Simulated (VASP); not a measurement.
# CaZn2N2 (P-3m1) in VASP: notebook, part 2 of 2

VASP 6.6.1.

## Step 3: Single point, PBE

File INCAR:

```
PREC = Accurate ; ENCUT = 520
EDIFF = 1E-7 ; ISMEAR = 0
SIGMA = 0.01 ; LREAL = F
LASPH = T ; NELM = 100
ALGO = Fast ; ISIF = 2
LWAVE = F ; LCHARG = F
GGA = PE ; NBANDS = 30
```

File KPOINTS:

```
regular mesh
0
Gamma
  6 6 4
```

File POSCAR:

```
CaZn2N2
1.0
    3.4402063157      0.0000000000      0.0000000000
   -1.7201031579      2.9793060637      0.0000000000
    0.0000000000      0.0000000000      5.9778850857
Ca Zn N
1 2 2
Direct
    0.0000000000      0.0000000000      0.0000000000
    0.3333333333      0.6666666667      0.6382788272
    0.6666666667      0.3333333333      0.3617211728
    0.3333333333      0.6666666667      0.2612936893
    0.6666666667      0.3333333333      0.7387063107
```

Potentials or basis: VASP PAW PBE potentials, release 64 (Ca_sv, Zn, N).

Command:

```console
cat potpaw_PBE.64/Ca_sv/POTCAR potpaw_PBE.64/Zn/POTCAR potpaw_PBE.64/N/POTCAR > POTCAR
mpirun -np 1 vasp_std > vasp.out
```

OUTCAR:

```text
PREC = Accurate
   ENCUT = 520
   EDIFF = 1E-7
   ISMEAR = 0
   LREAL = F
   LASPH = T
   NELM = 100
   ISIF = 2
   GGA = PE

 ion  position               nearest neighbor table
   1  0.000  0.000  0.000-   2 2.94   3 2.94   3 2.94   2 2.94   3 2.94   2 2.94
   2  0.333  0.667  0.638-   5 2.07   5 2.07   5 2.07   4 2.25   3 2.58   3 2.58   3 2.58   1 2.94
                             1 2.94   1 2.94
   3  0.667  0.333  0.362-   4 2.07   4 2.07   4 2.07   5 2.25   2 2.58   2 2.58   2 2.58   1 2.94
[... 1000 lines left out ...]
  -------------------------------------------------------------------------------------
  Total        1.8398919      1.8398919      1.6614025     -0.0000000      0.0000000      0.0000000
  in kB       48.1122557     48.1122557     43.4448474     -0.0000000      0.0000000      0.0000000
  external PRESSURE =      46.5564529 kB  Pullay stress =       0.0000000 kB

 VOLUME and BASIS-vectors are now :
 -----------------------------------------------------------------------------
  energy-cutoff  :      520.00
  volume of cell :       61.27
      direct lattice vectors                 reciprocal lattice vectors
     3.440206316  0.000000000  0.000000000     0.290680241  0.167824315  0.000000000
    -1.720103158  2.979306064  0.000000000     0.000000000  0.335648630  0.000000000
     0.000000000  0.000000000  5.977885086     0.000000000  0.000000000  0.167283242

 POSITION                                       TOTAL-FORCE (eV/Angst)
 -----------------------------------------------------------------------------------
      0.00000      0.00000      0.00000         0.000000      0.000000     -0.000000
     -0.00000      1.98620      3.81556         0.000000      0.000000      0.039308
      1.72010      0.99310      2.16233        -0.000000     -0.000000     -0.039308
     -0.00000      1.98620      1.56198         0.000000      0.000000     -0.205581
      1.72010      0.99310      4.41590        -0.000000     -0.000000      0.205581
 -----------------------------------------------------------------------------------
    total drift:                                0.000000     -0.000000      0.000000

  FREE ENERGIE OF THE ION-ELECTRON SYSTEM (eV)
  ---------------------------------------------------
  free  energy   TOTEN  =       -22.6516994824 eV

  energy  without entropy=      -22.6516994824  energy(sigma->0) =      -22.65169948
```

OSZICAR:

```text
N       E                     dE             d eps       ncg     rms          rms(c)
DAV:   1     0.367775507130E+03    0.36778E+03   -0.21756E+04  1456   0.197E+03
DAV:   2     0.120542023211E+02   -0.35572E+03   -0.33995E+03  1470   0.433E+02
DAV:   3    -0.255841626935E+02   -0.37638E+02   -0.36819E+02  1706   0.139E+02
[... 19 lines left out ...]
RMM:  23    -0.226516998769E+02    0.24291E-05   -0.10789E-05  2294   0.168E-02    0.255E-02
RMM:  24    -0.226516998894E+02   -0.12466E-07   -0.39008E-06  2328   0.864E-03    0.227E-02
RMM:  25    -0.226516996047E+02    0.28467E-06   -0.21605E-06  2221   0.760E-03    0.173E-02
RMM:  26    -0.226516996391E+02   -0.34336E-07   -0.11767E-06  1850   0.489E-03    0.153E-02
RMM:  27    -0.226516995818E+02    0.57310E-07   -0.10216E-06  2072   0.538E-03    0.114E-02
RMM:  28    -0.226516994824E+02    0.99360E-07   -0.61379E-07  1765   0.428E-03
   1 F= -.22651699E+02 E0= -.22651699E+02  d E =-.407608E-60
```

Wall time 87 s (1 thread of Intel Xeon Platinum 8488C (Sapphire Rapids), shared host); peak memory 0.21 GiB.

What came out:

```yaml
Free_energy: -22.6517 eV
Pressure: 4.7 GPa
Largest_force: 0.206 eV/Å
Band_gap_on_the_k_mesh: 0.76 eV, direct
```

Forces in eV/Å, atoms in the order of the input:
```
Ca   0.000  0.000  0.000
Zn   0.000  0.000  0.039
Zn   0.000  0.000 -0.039
N    0.000  0.000 -0.206
N    0.000  0.000  0.206
```

Levels at points of the mesh, in eV from the valence-band top:
```tsv
k point	band 19	band 20	band 21	band 22	band 23	band 24	band 25	band 26
(0.00, 0.00, 0.00)	-0.98	-0.19	0.00	0.00	0.76	3.27	3.91	4.96
(0.50, 0.00, 0.00)	-2.66	-2.18	-2.00	-1.37	2.35	4.39	5.12	6.38
(0.00, 0.00, 0.50)	-0.58	-0.58	-0.50	-0.50	2.52	2.79	4.24	4.86
(0.50, 0.00, 0.50)	-2.72	-2.51	-0.98	-0.88	2.49	3.59	4.03	6.59
```

Expect the measured gap to be larger: semilocal functionals such as PBE lack the derivative discontinuity.

## Step 4: Single point, PBE

File INCAR:

```
SYSTEM = CaZn2N2
ALGO = Fast
EDIFF = 1E-7
ENCUT = 520
GGA = PE
ISIF = 2
ISMEAR = 0
LASPH = .TRUE.
LCHARG = .TRUE.
LELF = .TRUE.
LREAL = .FALSE.
LVHAR = .TRUE.
LWAVE = .FALSE.
NBANDS = 30
NELM = 80
PREC = Accurate
SIGMA = 0.01
```

File KPOINTS:

```
k-points
0
G
  6 6 4
  0 0 0
```

POSCAR is that of step 3.

Command:

```console
cat potpaw_PBE.64/Ca_sv/POTCAR potpaw_PBE.64/Zn/POTCAR potpaw_PBE.64/N/POTCAR > POTCAR
mpirun -np 1 vasp_std > vasp.out
```

Run time: 78 s. Hardware: 1 thread of Intel Xeon Platinum 8488C (Sapphire Rapids), shared host; peak memory 0.21 GiB.

It converged, with:

```yaml
Free_energy: -22.6517 eV
Pressure: 4.7 GPa
Largest_force: 0.206 eV/Å
Band_gap_on_the_k_mesh: 0.76 eV, direct
```

Forces in eV/Å, atoms in the order of the input:
```
Ca   0.000  0.000  0.000
Zn   0.000  0.000  0.039
Zn   0.000  0.000 -0.039
N    0.000  0.000 -0.206
N    0.000  0.000  0.206
```

Stress tensor (GPa, compression positive):
```
4.81 0.00 0.00
0.00 4.81 0.00
0.00 0.00 4.34
```

Levels at points of the mesh, in eV from the valence-band top:
```tsv
k point	band 19	band 20	band 21	band 22	band 23	band 24	band 25	band 26
(0.00, 0.00, 0.00)	-0.98	-0.19	0.00	0.00	0.76	3.27	3.91	4.96
(0.50, 0.00, 0.00)	-2.66	-2.18	-2.00	-1.37	2.35	4.39	5.12	6.38
(0.00, 0.00, 0.50)	-0.58	-0.58	-0.50	-0.50	2.52	2.79	4.24	4.86
(0.50, 0.00, 0.50)	-2.72	-2.51	-0.98	-0.88	2.49	3.59	4.03	6.59
```

## Step 5: Single point, PBE

File INCAR:

```
  PREC = Accurate
  ENCUT = 520
  EDIFF = 1E-7
  ISMEAR = 0
  SIGMA = 0.01
  LREAL = False
  LASPH = True
  NELM = 60
  ALGO = Fast
  ISIF = 2
  LWAVE = False
  LCHARG = False
  GGA = PE
  NBANDS = 30
```

File KPOINTS:

```
Automatic mesh
0
Gamma
  6 6 4
```

POSCAR is that of step 4.

Command:

```console
cat potpaw_PBE.64/Ca_sv/POTCAR potpaw_PBE.64/Zn/POTCAR potpaw_PBE.64/N/POTCAR > POTCAR
mpirun -np 1 vasp_std > vasp.out
```

It took 78 s on 1 thread of Intel Xeon Platinum 8488C (Sapphire Rapids), shared host; peak memory 0.21 GiB.

The run converged. Its results:

- Free energy: -22.6517 eV
- Pressure: 4.7 GPa
- Largest force: 0.206 eV/Å
- Band gap on the k mesh: 0.76 eV, direct

Forces in eV/Å, atoms in the order of the input:
```
Ca   0.000  0.000  0.000
Zn   0.000  0.000  0.039
Zn   0.000  0.000 -0.039
N    0.000  0.000 -0.206
N    0.000  0.000  0.206
```

Stress tensor (GPa, compression positive):
```
4.81 0.00 0.00
0.00 4.81 0.00
0.00 0.00 4.34
```

Levels at points of the mesh, in eV from the valence-band top:
```tsv
k point	band 20	band 21	band 22	band 23	band 24	band 25
(0.00, 0.00, 0.00)	-0.19	0.00	0.00	0.76	3.27	3.91
(0.50, 0.00, 0.00)	-2.18	-2.00	-1.37	2.35	4.39	5.12
(0.00, 0.00, 0.50)	-0.58	-0.50	-0.50	2.52	2.79	4.24
(0.50, 0.00, 0.50)	-2.51	-0.98	-0.88	2.49	3.59	4.03
```
